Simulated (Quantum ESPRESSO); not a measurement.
# Grüneisen parameters and expansion of ZnO (P6_3mc), part 3 of 9

Aim: how the vibrations of ZnO shift with volume, and the expansion that follows.

Quantum ESPRESSO 7.5; DFT PBE, scalar-relativistic, plane waves, GBRV ultrasoft pseudopotentials.

So far. Step 2 (Probe on a coarse mesh): The start is under 5.0 GPa at this level and looks like an insulator or semiconductor on this mesh. Step 3 (Finding the static equilibrium): After the last step pw.x solved the final cell once more on a basis chosen for it, which moves the energy without moving the atoms.

### 4. Self-consistent run

A tight ground state at this cell gives the energy of this member; its pressure is the stress at this cutoff, which can carry an offset from the finite basis.

Input file scf.in:

```
&control
   calculation = 'scf'
   prefix = 'x'
   outdir = './tmp'
   pseudo_dir = './pseudo'
   tprnfor = .true.
   tstress = .true.
/
&system
   ibrav = 0
   nat = 4
   ntyp = 2
   ecutwfc = 45.0
   ecutrho = 270.0
   occupations = 'fixed'
   nbnd = 28
/
&electrons
   conv_thr = 1.0d-12
   mixing_beta = 0.7
   electron_maxstep = 100
/
ATOMIC_SPECIES
 Zn     65.3800  Zn.upf
 O      15.9990  O.upf
CELL_PARAMETERS angstrom
     3.280785008    0.000000000    0.000000000
    -1.640392504    2.841243162    0.000000000
     0.000000000    0.000000000    5.296279108
ATOMIC_POSITIONS crystal
 Zn     0.333333333   0.666666667   0.499981833
 Zn     0.666666667   0.333333333  -0.000018167
 O      0.666666667   0.333333333   0.379028167
 O      0.333333333   0.666666667   0.879028167
K_POINTS automatic
 10 10 6 0 0 0
```

Started as:

```bash
$ OMP_NUM_THREADS=1 mpirun -n 8 pw.x -nk 8 -in scf.in > scf.out
```

What it wrote:

```text
[banner, memory and clock lines left out]
Program PWSCF v.7.5

     Message from routine setup:
     using ibrav=0 with symmetry is DISCOURAGED, use correct ibrav instead

     G-vector sticks info

     bravais-lattice index     =            0
     lattice parameter (alat)  =       6.1998  a.u.
     unit-cell volume          =     333.1606 (a.u.)^3
     number of atoms/cell      =            4
     number of atomic types    =            2
     number of electrons       =        52.00
     number of Kohn-Sham states=           28
     kinetic-energy cutoff     =      45.0000  Ry
     charge density cutoff     =     270.0000  Ry
     scf convergence threshold =      1.0E-12
     mixing beta               =       0.7000
     number of iterations used =            8  plain     mixing
     Exchange-correlation= SLA  PW   PBE  PBE
                           (   1   4   3   4   0   0   0)

     celldm(1)=   6.199785  celldm(2)=   0.000000  celldm(3)=   0.000000
     celldm(4)=   0.000000  celldm(5)=   0.000000  celldm(6)=   0.000000

     crystal axes: (cart. coord. in units of alat)
               a(1) = (   1.000000   0.000000   0.000000 )
               a(2) = (  -0.500000   0.866025   0.000000 )
               a(3) = (   0.000000   0.000000   1.614333 )

     reciprocal axes: (cart. coord. in units 2 pi/alat)
               b(1) = (  1.000000  0.577350 -0.000000 )
               b(2) = (  0.000000  1.154701  0.000000 )
               b(3) = (  0.000000 -0.000000  0.619451 )

     PseudoPot. # 1 for Zn read from file:
     ./pseudo/Zn.upf
     Pseudo is Ultrasoft, Zval = 20.0
     Using radial grid of  943 points,  6 beta functions with:
                l(1) =   0
                l(2) =   0
                l(3) =   1
                l(4) =   1
                l(5) =   2
                l(6) =   2
     Q(r) pseudized with  8 coefficients,  rinner =    1.100   1.100   1.100
                                                       1.100   1.100

     PseudoPot. # 2 for O  read from file:
     ./pseudo/O.upf
     Pseudo is Ultrasoft + core correction, Zval =  6.0
     Using radial grid of  737 points,  5 beta functions with:
                l(1) =   0
                l(2) =   0
                l(3) =   1
                l(4) =   1
                l(5) =   2
     Q(r) pseudized with  8 coefficients,  rinner =    0.900   0.900   0.900
                                                       0.900   0.900

     atomic species   valence    mass     pseudopotential
     Zn               20.00    65.38000     Zn( 1.00)
     O                 6.00    15.99900     O ( 1.00)

     12 Sym. Ops. (no inversion) found ( 6 have fractional translation)

   Cartesian axes

     site n.     atom                  positions (alat units)
         1        Zn     tau(   1) = (  -0.0000000   0.5773503   0.8071371  )
         2        Zn     tau(   2) = (   0.5000000   0.2886751  -0.0000293  )
         3        O      tau(   3) = (   0.5000000   0.2886751   0.6118776  )
         4        O      tau(   4) = (  -0.0000000   0.5773503   1.4190441  )

     number of k points=    56
                       cart. coord. in units 2pi/alat
        k(    1) = (   0.0000000   0.0000000   0.0000000), wk =   0.0033333
        k(    2) = (   0.0000000   0.0000000   0.1032418), wk =   0.0066667
        k(    3) = (   0.0000000   0.0000000   0.2064836), wk =   0.0066667
        k(    4) = (   0.0000000   0.0000000  -0.3097255), wk =   0.0033333
        k(    5) = (   0.0000000   0.1154701   0.0000000), wk =   0.0200000
        k(    6) = (   0.0000000   0.1154701   0.1032418), wk =   0.0400000
        k(    7) = (   0.0000000   0.1154701   0.2064836), wk =   0.0400000
        k(    8) = (   0.0000000   0.1154701  -0.3097255), wk =   0.0200000
        k(    9) = (   0.0000000   0.2309401   0.0000000), wk =   0.0200000
        k(   10) = (   0.0000000   0.2309401   0.1032418), wk =   0.0400000
        k(   11) = (   0.0000000   0.2309401   0.2064836), wk =   0.0400000
        k(   12) = (   0.0000000   0.2309401  -0.3097255), wk =   0.0200000
        k(   13) = (   0.0000000   0.3464102   0.0000000), wk =   0.0200000
        k(   14) = (   0.0000000   0.3464102   0.1032418), wk =   0.0400000
        k(   15) = (   0.0000000   0.3464102   0.2064836), wk =   0.0400000
        k(   16) = (   0.0000000   0.3464102  -0.3097255), wk =   0.0200000
[...]
k(   49) = (   0.2000000   0.5773503   0.0000000), wk =   0.0200000
        k(   50) = (   0.2000000   0.5773503   0.1032418), wk =   0.0400000
        k(   51) = (   0.2000000   0.5773503   0.2064836), wk =   0.0400000
        k(   52) = (   0.2000000   0.5773503  -0.3097255), wk =   0.0200000
        k(   53) = (   0.3000000   0.5196152   0.0000000), wk =   0.0200000
        k(   54) = (   0.3000000   0.5196152   0.1032418), wk =   0.0400000
        k(   55) = (   0.3000000   0.5196152   0.2064836), wk =   0.0400000
        k(   56) = (   0.3000000   0.5196152  -0.3097255), wk =   0.0200000

     Dense  grid:    24977 G-vectors     FFT dimensions: (  36,  36,  54)

     Smooth grid:    13537 G-vectors     FFT dimensions: (  27,  27,  48)

     Check: negative core charge=   -0.000003

     Initial potential from superposition of free atoms

     starting charge      51.9997, renormalised to      52.0000
     Starting wfcs are   34 randomized atomic wfcs

     per-process dynamical memory:    28.5 Mb

     Self-consistent Calculation

     iteration #  1     ecut=    45.00 Ry     beta= 0.70
     Davidson diagonalization with overlap
     ethr =  1.00E-02,  avg # of iterations =  2.0

     total energy              =    -987.36878443 Ry
     estimated scf accuracy    <       0.90587010 Ry

     iteration #  2     ecut=    45.00 Ry     beta= 0.70
     Davidson diagonalization with overlap
     ethr =  1.74E-03,  avg # of iterations =  3.7

     total energy              =    -987.53066726 Ry
     estimated scf accuracy    <       1.64351097 Ry

     iteration #  3     ecut=    45.00 Ry     beta= 0.70
     Davidson diagonalization with overlap
     ethr =  1.74E-03,  avg # of iterations =  2.0

     total energy              =    -987.82782476 Ry
     estimated scf accuracy    <       0.00876171 Ry

     iteration #  4     ecut=    45.00 Ry     beta= 0.70
     Davidson diagonalization with overlap
     ethr =  1.68E-05,  avg # of iterations =  4.8

     total energy              =    -987.83130653 Ry
     estimated scf accuracy    <       0.00422633 Ry

     iteration #  5     ecut=    45.00 Ry     beta= 0.70
     Davidson diagonalization with overlap
     ethr =  8.13E-06,  avg # of iterations =  2.0

[...]
7.8508   7.8508  11.6035  11.6035

          k = 0.0000 0.1155 0.0000 (  1723 PWs)   bands (ev):

  -115.1673-115.1671 -69.3655 -69.3634 -69.3608 -69.3608 -69.3606 -69.3604
    -9.4870  -8.8406   2.6205   2.7039   2.7459   2.8482   2.8979   2.9369
     3.7228   3.7409   3.9398   3.9828   4.1918   7.1150   7.3430   7.6115
     8.0808   8.1542   9.7181  13.7426

          k = 0.0000 0.1155 0.1032 (  1717 PWs)   bands (ev):

  -115.1673-115.1671 -69.3653 -69.3635 -69.3608 -69.3608 -69.3606 -69.3605
    -9.4455  -8.8858   2.5960   2.7115   2.7171   2.7556   2.8766   2.8788
     3.7440   3.7583   3.9311   3.9502   4.5433   7.1551   7.3343   7.3987
     8.0178   8.1012  10.1059  13.4790

          k = 0.0000 0.1155 0.2065 (  1710 PWs)   bands (ev):

  -115.1672-115.1671 -69.3648 -69.3638 -69.3608 -69.3607 -69.3606 -69.3606
    -9.3310  -9.0078   2.5242   2.5464   2.7359   2.7421   2.8237   2.8316
     3.7966   3.8029   3.9033   3.9122   5.2336   6.6950   7.3558   7.5500
     7.8337   7.9555  10.9454  12.8039

          k = 0.0000 0.1155-0.3097 (  1712 PWs)   bands (ev):

  -115.1672-115.1672 -69.3643 -69.3643 -69.3607 -69.3607 -69.3606 -69.3606
    -9.1713  -9.1713   2.4802   2.4802   2.7739   2.7739   2.7782   2.7782
     3.8572   3.8572   3.8591   3.8591   5.9883   5.9883   7.5877   7.5877
     7.7541   7.7541  11.9052  11.9052

          k = 0.0000 0.2309 0.0000 (  1707 PWs)   bands (ev):

  -115.1672-115.1670 -69.3653 -69.3634 -69.3612 -69.3609 -69.3608 -69.3605
[...]
7.8867   7.9680  10.8264  14.6418

          k = 0.0000 0.2309 0.1032 (  1712 PWs)   bands (ev):

  -115.1672-115.1671 -69.3652 -69.3636 -69.3612 -69.3609 -69.3609 -69.3606
[...]
7.8184   7.9060  11.0545  14.2892

          k = 0.0000 0.2309 0.2065 (  1699 PWs)   bands (ev):

  -115.1672-115.1671 -69.3648 -69.3638 -69.3612 -69.3609 -69.3608 -69.3606
[...]
7.5463   7.7354  11.6861  13.4971

          k = 0.0000 0.2309-0.3097 (  1706 PWs)   bands (ev):

  -115.1671-115.1671 -69.3644 -69.3644 -69.3611 -69.3611 -69.3607 -69.3607
[...]
7.4990   7.4990  12.5635  12.5635

          k = 0.0000 0.3464 0.0000 (  1698 PWs)   bands (ev):

  -115.1672-115.1670 -69.3650 -69.3636 -69.3619 -69.3614 -69.3610 -69.3606
[...]
7.5663   7.7236  12.0099  15.4465

          k = 0.0000 0.3464 0.1032 (  1705 PWs)   bands (ev):

  -115.1671-115.1670 -69.3650 -69.3637 -69.3618 -69.3614 -69.3610 -69.3606
[...]
7.5579   7.6514  12.1226  14.9743

          k = 0.0000 0.3464 0.2065 (  1699 PWs)   bands (ev):

  -115.1671-115.1671 -69.3648 -69.3639 -69.3616 -69.3614 -69.3609 -69.3607
[...]
7.3764   7.4525  12.5224  14.1199

          k = 0.0000 0.3464-0.3097 (  1684 PWs)   bands (ev):

  -115.1671-115.1671 -69.3643 -69.3643 -69.3614 -69.3614 -69.3608 -69.3608
[...]
7.1757   7.1757  13.2342  13.2342

          k = 0.0000 0.4619 0.0000 (  1682 PWs)   bands (ev):

[...]
k = 0.0000 0.4619 0.1032 (  1689 PWs)   bands (ev):

[...]
k = 0.0000 0.4619 0.2065 (  1695 PWs)   bands (ev):

[...]
k = 0.0000 0.4619-0.3097 (  1696 PWs)   bands (ev):

[...]
k = 0.0000-0.5774 0.0000 (  1678 PWs)   bands (ev):

[...]
k = 0.0000-0.5774 0.1032 (  1682 PWs)   bands (ev):

[...]
k = 0.0000-0.5774 0.2065 (  1700 PWs)   bands (ev):

[...]
k = 0.0000-0.5774-0.3097 (  1684 PWs)   bands (ev):

[...]
k = 0.1000 0.1732 0.0000 (  1717 PWs)   bands (ev):

[...]
k = 0.1000 0.1732-0.3097 (  1706 PWs)   bands (ev):

[...]
k = 0.1000 0.2887-0.3097 (  1694 PWs)   bands (ev):

[...]
k = 0.1000 0.4041-0.3097 (  1690 PWs)   bands (ev):

[...]
k = 0.1000 0.5196-0.3097 (  1706 PWs)   bands (ev):

[...]
k = 0.2000 0.3464-0.3097 (  1706 PWs)   bands (ev):

[...]
k = 0.2000 0.4619 0.1032 (  1704 PWs)   bands (ev):

[...]
k = 0.2000 0.4619 0.2065 (  1700 PWs)   bands (ev):

[...]
k = 0.2000 0.4619-0.3097 (  1700 PWs)   bands (ev):

[...]
k = 0.2000 0.5774 0.0000 (  1686 PWs)   bands (ev):

  -115.1671-115.1670 -69.3644 -69.3639 -69.3621 -69.3618 -69.3616 -69.3610
[...]
6.6719   6.9588  14.7581  15.7516

          k = 0.2000 0.5774 0.1032 (  1690 PWs)   bands (ev):

  -115.1670-115.1670 -69.3644 -69.3640 -69.3621 -69.3618 -69.3615 -69.3610
[...]
6.6735   6.9656  14.6831  15.6527

          k = 0.2000 0.5774 0.2065 (  1697 PWs)   bands (ev):

  -115.1670-115.1670 -69.3645 -69.3642 -69.3620 -69.3618 -69.3614 -69.3611
[...]
6.6460   7.0882  14.6586  15.3381

          k = 0.2000 0.5774-0.3097 (  1698 PWs)   bands (ev):

  -115.1670-115.1670 -69.3644 -69.3644 -69.3619 -69.3619 -69.3613 -69.3613
[...]
7.0158   7.0158  14.9067  14.9067

          k = 0.3000 0.5196 0.0000 (  1689 PWs)   bands (ev):

  -115.1670-115.1670 -69.3643 -69.3640 -69.3619 -69.3618 -69.3617 -69.3612
    -8.7895  -8.7061   2.6464   2.9618   3.0805   3.2818   3.4914   3.6647
     3.6855   3.7259   3.9594   3.9635   4.5915   4.7105   4.9385   6.0907
     6.6422   6.6652  15.1236  15.8742

          k = 0.3000 0.5196 0.1032 (  1695 PWs)   bands (ev):

  -115.1670-115.1670 -69.3644 -69.3641 -69.3619 -69.3618 -69.3617 -69.3613
    -8.7817  -8.7094   2.6673   2.8782   2.9957   3.2192   3.4324   3.4961
     3.7075   3.8101   4.0032   4.0772   4.5636   4.8102   4.9424   6.2733
     6.5610   6.7803  15.1461  15.8235

          k = 0.3000 0.5196 0.2065 (  1688 PWs)   bands (ev):

  -115.1670-115.1670 -69.3644 -69.3642 -69.3618 -69.3617 -69.3615 -69.3614
    -8.7621  -8.7202   2.6950   2.7243   2.8590   3.0811   3.3629   3.3887
     3.7541   3.8074   4.1029   4.2031   4.5477   4.7351   5.2785   6.1740
     6.7448   7.0108  15.2508  15.7110

          k = 0.3000 0.5196-0.3097 (  1698 PWs)   bands (ev):

  -115.1670-115.1670 -69.3644 -69.3644 -69.3617 -69.3617 -69.3615 -69.3615
    -8.7389  -8.7389   2.6569   2.6569   2.9274   2.9274   3.3524   3.3524
     3.7853   3.7853   4.1922   4.1922   4.6202   4.6202   5.7362   5.7362
     7.0305   7.0305  15.4841  15.4841

     highest occupied, lowest unoccupied level (ev):     8.2223    8.9816

!    total energy              =    -987.83174936 Ry
     estimated scf accuracy    <          3.1E-13 Ry

     The total energy is the sum of the following terms:
     one-electron contribution =    -816.38383394 Ry
     hartree contribution      =     429.04135505 Ry
     xc contribution           =     -99.17502968 Ry
     ewald contribution        =    -501.31424078 Ry

     convergence has been achieved in  13 iterations

     Forces acting on atoms (cartesian axes, Ry/au):

     atom    1 type  1   force =     0.00000000   -0.00000000    0.00000072
     atom    2 type  1   force =     0.00000000   -0.00000000    0.00000072
     atom    3 type  2   force =     0.00000000    0.00000000   -0.00000072
     atom    4 type  2   force =     0.00000000    0.00000000   -0.00000072

     Total force =     0.000001     Total SCF correction =     0.000000
     SCF correction compared to forces is large: reduce conv_thr to get better values

     Computing stress (Cartesian axis) and pressure

          total   stress  (Ry/bohr**3)                   (kbar)     P=       -1.42
  -0.00000886   0.00000000  -0.00000000           -1.30        0.00       -0.00
   0.00000000  -0.00000886  -0.00000000            0.00       -1.30       -0.00
  -0.00000000  -0.00000000  -0.00001117           -0.00       -0.00       -1.64

     XML data file, charge density, pseudopotentials, collected wavefunctions
```

Elapsed: 9.9 s, on 8 MPI ranks of Arm Neoverse V1, shared host; 79 s of CPU time.

This step gave:

```
pressure          : -0.1413 GPa
gap on the k-mesh : 0.7593 eV
```

On a basis chosen for the relaxed cell the pressure is -0.14 GPa, small enough for phonons.

[end of part 3 of 9]

[Logs are printed without paths, hosts, clocks, repeated set-up lines and the standing remarks that a program may print on its own settings, such as how far it seeks lower states.]

[Hosts, paths, dates, database ids (printed as entryN), source tags and the programs' standing remarks are cut or masked in the printed files.]

[A step with changed settings may run another functional than the one named; its input shows which.]

[Of the runs on displaced cells, only some may be shown.]
